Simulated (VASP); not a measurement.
# CuO (P-6m2) in VASP: a series of runs

One crystal, CuO, is run at these levels: LDA, PBE; tasks: core levels, phonons, elastic constants, band structure.

Program: VASP 6.6.1. These are calculated values, not measurements. Logs are shortened: lines on timing, memory, paths and dates and some standing lists are left out, and cuts for length are marked.

### 1 Starting point

The structure is hexagonal, space group P-6m2 (No. 187). The conventional cell has a = 2.836 Å, b = 2.836 Å, c = 2.768 Å, α = 90.00°, β = 90.00°, γ = 120.00°. Around Cu (site symmetry -6m2) lie 6 O at 2.14 Å. O (site symmetry -6m2) has 6 Cu at 2.14 Å as nearest neighbours.

Measurements of this composition are mostly on another form, of space group No. 15.

### 2 Core levels, LDA

Input file INCAR:

```
SYSTEM = CuO
ALGO = Normal
EDIFF = 1E-6
ENCUT = 520
GGA = CA
ICORELEVEL = 1
ISIF = 2
ISMEAR = 0
LASPH = .True.
LCHARG = .False.
LREAL = .False.
LWAVE = .False.
NELM = 60
PREC = Accurate
SIGMA = 0.02
```

Input file KPOINTS:

```
k-points
0
Gamma
  11 11 10
  0 0 0
```

Input file POSCAR:

```
CuO
1.0
    2.8363251100      0.0000000000      0.0000000000
   -1.4181625500      2.4563296000      0.0000000000
    0.0000000000      0.0000000000      2.7681127800
Cu O
1 1
Direct
    0.0000000000      0.0000000000      0.0000000000
    0.6666666667      0.3333333333      0.5000000000
```

Potentials or basis: VASP PAW LDA potentials, release 64 (Cu, O).

On the command line:

```bash
$ cat potpaw_LDA.64/Cu/POTCAR potpaw_LDA.64/O/POTCAR > POTCAR
$ mpirun -np 1 vasp_std > vasp.out
```

OUTCAR:

```text
SYSTEM = CuO
   EDIFF = 1E-6
   ENCUT = 520
   GGA = CA
   ISIF = 2
   ISMEAR = 0
   LASPH = .True.
   LREAL = .False.
   NELM = 60
   PREC = Accurate

 ion  position               nearest neighbor table
   1  0.000  0.000  0.000-   2 2.14   2 2.14   2 2.14   2 2.14   2 2.14   2 2.14
   2  0.667  0.333  0.500-   1 2.14   1 2.14   1 2.14   1 2.14   1 2.14   1 2.14

  LATTYP: Found a hexagonal cell.
 ALAT       =     2.8363251100
 C/A-ratio  =     0.9759504544

  Lattice vectors:

 A1 = (   2.8363251100,   0.0000000000,   0.0000000000)
 A2 = (  -1.4181625500,   2.4563296000,   0.0000000000)
 A3 = (   0.0000000000,   0.0000000000,   2.7681127800)

Analysis of symmetry for initial positions (statically):
=====================================================================
 Subroutine PRICEL returns:
 Original cell was already a primitive cell.

 Routine SETGRP: Setting up the symmetry group for a
 hexagonal supercell.

 Subroutine GETGRP returns: Found 12 space group operations
 (whereof 12 operations were pure point group operations)
 out of a pool of 24 trial point group operations.

The static configuration has the point symmetry D_3h.

Analysis of symmetry for dynamics (positions and initial velocities):
=====================================================================
 Subroutine PRICEL returns:
 Original cell was already a primitive cell.

 Routine SETGRP: Setting up the symmetry group for a
 hexagonal supercell.

 Subroutine GETGRP returns: Found 12 space group operations
 (whereof 12 operations were pure point group operations)
 out of a pool of 24 trial point group operations.

The dynamic configuration has the point symmetry D_3h.

 Subroutine INISYM returns: Found 12 space group operations
 (whereof 12 operations are pure point group operations),
 and found     1 'primitive' translations

----------------------------------------------------------------------------------------

                                     Primitive cell

  volume of cell :      19.2853

  direct lattice vectors                    reciprocal lattice vectors
     2.836325110  0.000000000  0.000000000     0.352568892  0.203555744  0.000000000
    -1.418162550  2.456329600  0.000000000     0.000000000  0.407111489  0.000000000
     0.000000000  0.000000000  2.768112780     0.000000000  0.000000000  0.361256957

  length of vectors
     2.836325110  2.836325109  2.768112780     0.407111488  0.407111489  0.361256957

  position of ions in fractional coordinates (direct lattice)
     0.000000000  0.000000000  0.000000000
     0.666666667  0.333333333  0.500000000

  ion indices of the primitive-cell ions
   primitive index   ion index
                 1           1
                 2           2

----------------------------------------------------------------------------------------

 KPOINTS: k-points

Automatic generation of k-mesh.
 Grid dimensions read from file:
 generate k-points for:   11   11   10

 Generating k-lattice:

  Cartesian coordinates                     Fractional coordinates (reciprocal lattice)
     0.032051717  0.018505068  0.000000000     0.090909091  0.000000000  0.000000000
     0.000000000  0.037010135  0.000000000     0.000000000  0.090909091  0.000000000
     0.000000000  0.000000000  0.036125696     0.000000000  0.000000000  0.100000000

  Length of vectors
     0.037010135  0.037010135  0.036125696

  Shift w.r.t. Gamma in fractional coordinates (k-lattice)
     0.000000000  0.000000000  0.000000000

 Subroutine IBZKPT returns following result:
 ===========================================

 Found     96 irreducible k-points:

 Following reciprocal coordinates:
            Coordinates               Weight
  0.000000  0.000000  0.000000      1.000000
  0.090909  0.000000  0.000000      6.000000
  0.181818 -0.000000  0.000000      6.000000
  0.272727  0.000000  0.000000      6.000000
  0.363636  0.000000  0.000000      6.000000
  0.454545  0.000000  0.000000      6.000000
[... 16 lines left out ...]
  0.090909  0.090909  0.100000     12.000000
  0.181818  0.090909  0.100000     24.000000
 [... further k-points ...]
   k-points           NKPTS =     96   k-points in BZ     NKDIM =     96   number of bands    NBANDS=     12
   number of dos      NEDOS =    301   number of ions     NIONS =      2
   total plane-waves  NPLWV =  13824
   dimension x,y,z NGX =    24 NGY =   24 NGZ =   24
   dimension x,y,z NGXF=    48 NGYF=   48 NGZF=   48
   ions per type =               1   1
   NGX,Y,Z   is equivalent  to a cutoff of  14.07, 14.07, 14.41 a.u.
   NGXF,Y,Z  is equivalent  to a cutoff of  28.13, 28.13, 28.83 a.u.
 SYSTEM =  CuO
   PREC   = accura    normal or accurate (medium, high low for compatibility)
   ISTART =      0    job   : 0-new  1-cont  2-samecut
   ICHARG =      2    charge: 1-file 2-atom 10-const
   ISPIN  =      1    spin polarized calculation?
   LNONCOLLINEAR =      F non collinear calculations
   LSORBIT =      F    spin-orbit coupling
   LASPH  =      T    aspherical Exc in radial PAW
   ENCUT  =  520.0 eV  38.22 Ry    6.18 a.u.   5.27  5.27  5.15*2*pi/ulx,y,z
   NELM   =     60;   NELMIN=  2; NELMDL= -5     # of ELM steps
   EDIFF  = 0.1E-05   stopping-criterion for ELM
   LREAL  =      F    real-space projection
   EDIFFG = 0.1E-04   stopping-criterion for IOM
   NSW    =      0    number of steps for IOM
   IBRION =     -1    ionic relax: 0-MD 1-quasi-New 2-CG
   NFREE  =      0    steps in history (QN), initial steepest desc. (CG)
   ISIF   =      2    stress and relaxation
   ISYM   =      2    0-nonsym 1-usesym 2-fastsym
   POTIM  = 0.5000    time-step for ionic-motion
   TEBEG  =    0.0;   TEEND  =   0.0 temperature during run
   PSTRESS=    0.0 pullay stress
   NELECT =      17.0000    total number of electrons
   NUPDOWN=      -1.0000    fix difference up-down
   EMIN   =  10.00;   EMAX   =-10.00  energy-range for DOS
   EFERMI =   0.00;   METHOD = LEGACY
   ISMEAR =     0;   SIGMA  =   0.02  broadening in eV -4-tet -1-fermi 0-gaus
   EFERMI_NEDOS =   21; number of points for ismear=-14 and -15
   IALGO  =     38    algorithm
   IMIX   =      4    mixing-type and parameters
     AMIX     =   0.40;   BMIX     =  1.00
     AMIX_MAG =   1.60;   BMIX_MAG =  1.00
  volume/ion in A,a.u.               =       9.64        65.07
  Fermi-wavevector in a.u.,A,eV,Ry     =   1.569696  2.966296 33.524031  2.463947
  Thomas-Fermi vector in A             =   2.671540
   LORBIT       =      0    0 simple, 1 ext, 2 COOP (PROOUT), +10 PAW based schemes
   GGA     = CA    functional components
   LHFCALC =     F    Hartree Fock is set to
   AEXX    =    0.0000 exact exchange contribution
   IVDW    =     0    specifies the selected vdW correction
   LEPSILON=     F    determine dielectric tensor
   LRPA    =     F    only Hartree local field effects (RPA)
 non-spin polarized calculation
 Gauss-broadening in eV      SIGMA  =   0.02
  energy-cutoff  :      520.00
  volume of cell :       19.29
 maximum number of plane-waves:       533
 NGX is ok and might be reduce to    24
   NGX = 11   NGY = 11   NGZ = 11

 number of electron      17.0000005 magnetization

 Free energy of the ion-electron system (eV)
  ---------------------------------------------------
  ext. energy  EPLUGINS =         0.00000000
  ---------------------------------------------------
  free energy    TOTEN  =       -10.91055408 eV

  energy without entropy =      -10.90938749  energy(sigma->0) =      -10.90997079

 the core state eigenenergies are
   1-  1s  -8798.7629  2s  -1050.1486  2p   -907.2997  3s   -105.5193  3p    -63.5331

   2-  1s   -496.4248

 E-fermi :   5.4436     XC(G=0): -12.8473

 val. band max:        5.4424790466   @ k =   0.3636   0.0000   0.3000
 cond. band min:       5.4544735677   @ k =   0.2727   0.0000   0.3000
 fundamental gap:      0.0119945211
 Fermi energy:         5.4435575042

 k-point     1 :       0.0000    0.0000    0.0000
  band No.  band energies     occupation
      1     -13.4766      2.00000
      2       1.8761      2.00000
      3       1.8761      2.00000
      4       2.2293      2.00000
      5       2.8460      2.00000
      6       3.6604      2.00000
      7       3.6604      2.00000
      8       5.3390      2.00000
      9       5.3390      2.00000
     10       6.5742      0.00000
     11      20.4989      0.00000
     12      21.9360      0.00000

 k-point     2 :       0.0909    0.0000    0.0000
  band No.  band energies     occupation
      1     -13.3889      2.00000
      2       1.5677      2.00000
      3       1.9233      2.00000
      4       2.2928      2.00000
      5       2.5708      2.00000
      6       3.6512      2.00000
      7       3.9895      2.00000
      8       4.9032      2.00000
      9       5.2553      2.00000
     10       7.2412      0.00000
     11      20.5312      0.00000
     12      20.7497      0.00000

 k-point     3 :       0.1818   -0.0000    0.0000
  band No.  band energies     occupation
      1     -13.1440      2.00000
      2       0.7978      2.00000
      3       2.0556      2.00000
      4       2.1632      2.00000
      5       2.4290      2.00000
      6       3.6268      2.00000
      7       4.4148      2.00000
      8       4.5426      2.00000
      9       5.0318      2.00000
     10       8.3403      0.00000
     11      18.6467      0.00000
     12      20.8678      0.00000

 k-point     4 :       0.2727    0.0000    0.0000
  band No.  band energies     occupation
      1     -12.7990      2.00000
      2      -0.1304      2.00000
      3       1.8280      2.00000
      4       2.2459      2.00000
      5       2.5389      2.00000
      6       3.5949      2.00000
      7       4.1583      2.00000
      8       4.7359      2.00000
      9       5.0687      2.00000
     10       9.4438      0.00000
     11      16.8343      0.00000
     12      21.0189      0.00000

 k-point     5 :       0.3636    0.0000    0.0000
  band No.  band energies     occupation
      1     -12.4518      2.00000
      2      -0.9372      2.00000
      3       1.5994      2.00000
      4       2.4469      2.00000
      5       2.5439      2.00000
      6       3.5658      2.00000
      7       4.1186      2.00000
      8       4.4505      2.00000
      9       5.4729      0.03785
     10      10.4610      0.00000
     11      15.3489      0.00000
     12      20.9090      0.00000
[... 166 lines left out ...]
 k-point    17 :       0.0000    0.0000    0.1000
  band No.  band energies     occupation
      1     -13.3913      2.00000
      2       1.5304      2.00000
      3       1.9187      2.00000
      4       1.9187      2.00000
      5       2.9940      2.00000
      6       3.5850      2.00000
      7       3.5850      2.00000
      8       5.3603      2.00000
      9       5.3603      2.00000
     10       7.1719      0.00000
     11      19.8063      0.00000
     12      22.1606      0.00000

 k-point    18 :       0.0909    0.0000    0.1000
  band No.  band energies     occupation
      1     -13.3059      2.00000
      2       1.5077      2.00000
      3       1.6573      2.00000
      4       1.9558      2.00000
      5       2.8415      2.00000
      6       3.5764      2.00000
      7       3.8456      2.00000
      8       5.0110      2.00000
      9       5.2936      2.00000
     10       7.7393      0.00000
     11      19.8864      0.00000
     12      20.8821      0.00000

 k-point    19 :       0.1818   -0.0000    0.1000
  band No.  band energies     occupation
      1     -13.0672      2.00000
      2       0.8454      2.00000
      3       1.5736      2.00000
      4       2.0536      2.00000
      5       2.6863      2.00000
      6       3.5621      2.00000
      7       4.1994      2.00000
      8       4.6499      2.00000
      9       5.1135      2.00000
     10       8.7750      0.00000
     11      18.7063      0.00000
     12      20.2695      0.00000

 k-point    20 :       0.2727    0.0000    0.1000
  band No.  band energies     occupation
      1     -12.7315      2.00000

------------------------ aborting loop because EDIFF is reached ----------------------------------------

  FORCE on cell =-STRESS in cart. coord.  units (eV):
  Direction    XX          YY          ZZ          XY          YZ          ZX
  --------------------------------------------------------------------------------------
  -------------------------------------------------------------------------------------
  Total       -1.4114429     -1.4114429     -3.0062116     -0.0000000      0.0000000      0.0000000
  in kB     -117.2593418   -117.2593419   -249.7489675     -0.0000002      0.0000000      0.0000000
  external PRESSURE =    -161.4225504 kB  Pullay stress =       0.0000000 kB

 VOLUME and BASIS-vectors are now :
 -----------------------------------------------------------------------------
  energy-cutoff  :      520.00
  volume of cell :       19.29
      direct lattice vectors                 reciprocal lattice vectors
     2.836325110  0.000000000  0.000000000     0.352568892  0.203555744  0.000000000
    -1.418162550  2.456329600  0.000000000     0.000000000  0.407111489  0.000000000
     0.000000000  0.000000000  2.768112780     0.000000000  0.000000000  0.361256957

 POSITION                                       TOTAL-FORCE (eV/Angst)
 -----------------------------------------------------------------------------------
      0.00000      0.00000      0.00000         0.000000      0.000000      0.000000
      1.41816      0.81878      1.38406        -0.000000     -0.000000      0.000000
 -----------------------------------------------------------------------------------
    total drift:                               -0.000000      0.000000      0.000000

  FREE ENERGIE OF THE ION-ELECTRON SYSTEM (eV)
  ---------------------------------------------------
  free  energy   TOTEN  =       -10.9105540781 eV

  energy  without entropy=      -10.9093874927  energy(sigma->0) =      -10.90997079
```

Run time: 12 s. Hardware: 1 thread of AMD EPYC 9R45 (Zen 5), shared host; peak memory 0.11 GiB.

What came out:

```
Free energy            : -10.9106 eV
Pressure               : -16.1 GPa
Band gap on the k mesh : none (metal or under the smearing width)
```

Core levels (eV, on the scale of the bands):
```csv
atom,levels
1 Cu,"1s -8798.8, 2s -1050.1, 2p -907.3, 3s -105.5, 3p -63.5"
2 O,1s -496.4
```

Caveat: so large a pressure means that the cell lies far from this level's equilibrium, or that cutoff or potentials fall short; an odd number of electrons without spin polarisation forces a metal; a magnetic or distorted state may lie lower; the run has no spin polarisation; semilocal functionals often make such compounds metallic where correlation or magnetic order opens a gap, which also shifts bond lengths.

### 3 Phonons, LDA

POSCAR is that of step 2.

Input file INCAR.step1:

```
SYSTEM = CuO
  PREC = Accurate
  ENCUT = 600
  EDIFF = 1E-8
  ISMEAR = 0
  SIGMA = 0.02
  LREAL = .False.
  LASPH = .True.
  NELM = 100
  ALGO = Normal
  ISIF = 3
  LWAVE = .False.
  LCHARG = .False.
  IBRION = 2
  NSW = 40
  EDIFFG = -0.002
```

Input file INCAR.step2:

```
SYSTEM = CuO
  PREC = Accurate
  ENCUT = 600
  EDIFF = 1E-8
  ISMEAR = 0
  SIGMA = 0.02
  LREAL = .False.
  LASPH = .True.
  NELM = 100
  ALGO = Normal
  ISIF = 2
  LWAVE = .False.
  LCHARG = .False.
  IBRION = 6
  NFREE = 2
  POTIM = 0.015
  NSW = 1
```

Input file KPOINTS:

```
Automatic mesh
0
Gamma
  8 8 7
  0 0 0
```

Potentials or basis: VASP PAW LDA potentials, release 64 (Cu, O).

On the command line:

```bash
$ cat potpaw_LDA.64/Cu/POTCAR potpaw_LDA.64/O/POTCAR > POTCAR
$ cp INCAR.step1 INCAR
$ mpirun -np 1 vasp_std > vasp.out
$ cp CONTCAR POSCAR
$ cp INCAR.step2 INCAR
$ mpirun -np 1 vasp_std > vasp.out
```

OUTCAR:

```text
SYSTEM = CuO
   PREC = Accurate
   ENCUT = 600
   EDIFF = 1E-8
   ISMEAR = 0
   LREAL = .False.
   LASPH = .True.
   NELM = 100
   ISIF = 2
   IBRION = 6
   NFREE = 2
   POTIM = 0.015
   NSW = 1

 ion  position               nearest neighbor table
   1  0.000  0.000  0.000-   2 2.08   2 2.08   2 2.08   2 2.08   2 2.08   2 2.08
   2  0.667  0.333  0.500-   1 2.08   1 2.08   1 2.08   1 2.08   1 2.08   1 2.08
[... 894 lines left out ...]
  x    -0.00000     0.00000    -0.00000    -0.91028     0.00000     0.00000
  y    -0.91028     0.91028    -0.00000     0.00000     0.00000     0.00000
  z     0.00000     0.00000     0.00000     0.00000     0.00000     0.00000

 INTERNAL STRAIN TENSOR FOR ION    2 for displacements in x,y,z  (eV/Angst):
          X           Y           Z          XY          YZ          ZX
  --------------------------------------------------------------------------------
  x     0.00000    -0.00000    -0.00000     0.90932     0.00000     0.00000
  y     0.90932    -0.90932     0.00000    -0.00000     0.00000     0.00000
  z     0.00000     0.00000     0.00000     0.00000     0.00000    -0.00000

 Eigenvectors and eigenvalues of the dynamical matrix
 ----------------------------------------------------

   1 f  =    9.528372 THz    59.868529 2PiTHz  317.832288 cm-1    39.406164 meV
             X         Y         Z           dx          dy          dz
      0.000000  0.000000  0.000000     0.000000    0.000000   -0.449238
      1.399660  0.808094  1.308720    -0.000000    0.000000    0.893412
[... 21 lines left out ...]
   6 f/i=    6.702667 THz    42.114102 2PiTHz  223.576921 cm-1    27.719993 meV
             X         Y         Z           dx          dy          dz
      0.000000  0.000000  0.000000     0.273691    0.357271    0.000000
      1.399660  0.808094  1.308720    -0.543059   -0.708899    0.000000

 ELASTIC MODULI CONTR FROM IONIC RELAXATION (kBar)
 Direction    XX          YY          ZZ          XY          YZ          ZX
 --------------------------------------------------------------------------------
 XX          -0.0000      0.0000      0.0000     -0.0000     -0.0000     -0.0000
 YY           0.0000     -0.0000     -0.0000      0.0000      0.0000      0.0000
 ZZ           0.0000     -0.0000     -0.0000      0.0000      0.0000      0.0000
 XY          -0.0000      0.0000      0.0000     -0.0000     -0.0000     -0.0000
 YZ          -0.0000      0.0000      0.0000     -0.0000     -0.0000     -0.0000
 ZX          -0.0000      0.0000      0.0000     -0.0000     -0.0000     -0.0000
 --------------------------------------------------------------------------------
```

OUTCAR.step1:

```text
SYSTEM = CuO
   PREC = Accurate
   ENCUT = 600
   EDIFF = 1E-8
   ISMEAR = 0
   LREAL = .False.
   LASPH = .True.
   NELM = 100
[... 869 lines left out ...]
  -------------------------------------------------------------------------------------
  Total       -0.0010148     -0.0010148     -0.0005515     -0.0000000      0.0000000      0.0000000
  in kB       -0.0915312     -0.0915312     -0.0497468     -0.0000000      0.0000000      0.0000000
  external PRESSURE =      -0.0776031 kB  Pullay stress =       0.0000000 kB
[... 17 lines left out ...]
  FREE ENERGIE OF THE ION-ELECTRON SYSTEM (eV)
  ---------------------------------------------------
  free  energy   TOTEN  =       -11.0105381145 eV

  energy  without entropy=      -11.0091172673  energy(sigma->0) =      -11.00982769

 reached required accuracy - stopping structural energy minimisation
```

Run time: 1.8 min. Hardware: 1 thread of AMD EPYC 9R45 (Zen 5), shared host; peak memory 0.17 GiB.

What came out:

| Property | Result |
| --- | --- |
| Relaxed volume | 8.88 Å³/atom |
| Relaxed cell | a = 2.799 Å, b = 2.799 Å, c = 2.617 Å, α = 90.00°, β = 90.00°, γ = 120.00° |
| Space group after relaxing (to 0.05 Å) | P-6m2 (No. 187) |
| Highest phonon frequency at Γ, LO-TO splitting left out | 318 cm⁻¹ |
| Most unstable mode | 224i cm⁻¹ |

Step by step:
| step | energy change (eV) | largest force (eV/Å) | pressure (GPa) | volume (Å³) |
| --- | --- | --- | --- | --- |
| 1 | 0.0000 | 0.0000 | -15.94 | 19.29 |
| 2 | -0.0595 | 0.0000 | 15.13 | 16.72 |
| 3 | -0.1024 | 0.0000 | 0.67 | 17.65 |
| 4 | -0.1023 | 0.0000 | 1.06 | 17.62 |
| 5 | -0.1048 | 0.0000 | 0.67 | 17.68 |
| 6 | -0.1054 | 0.0000 | 0.42 | 17.73 |
| 7 | -0.1054 | 0.0000 | 0.39 | 17.73 |
| 8 | -0.1054 | 0.0000 | -0.35 | 17.79 |
| 9 | -0.1054 | 0.0000 | -0.01 | 17.76 |

Final structure:
```xyz
2
Lattice="2.7993 0.0000 0.0000 -1.3997 2.4243 0.0000 0.0000 0.0000 2.6174" Properties=species:S:1:pos:R:3 pbc="T T T"
Cu    0.0000    0.0000    0.0000
O     1.3997    0.8081    1.3087
```

Phonon frequencies in cm⁻¹ (negative: imaginary):
```tsv
q point	frequencies
(0.000, 0.000, 0.000)	-224 -224 0 0 0 318
```

Caveat: some modes are imaginary; the run has no spin polarisation.

(Part 1 of 2 ends here.)
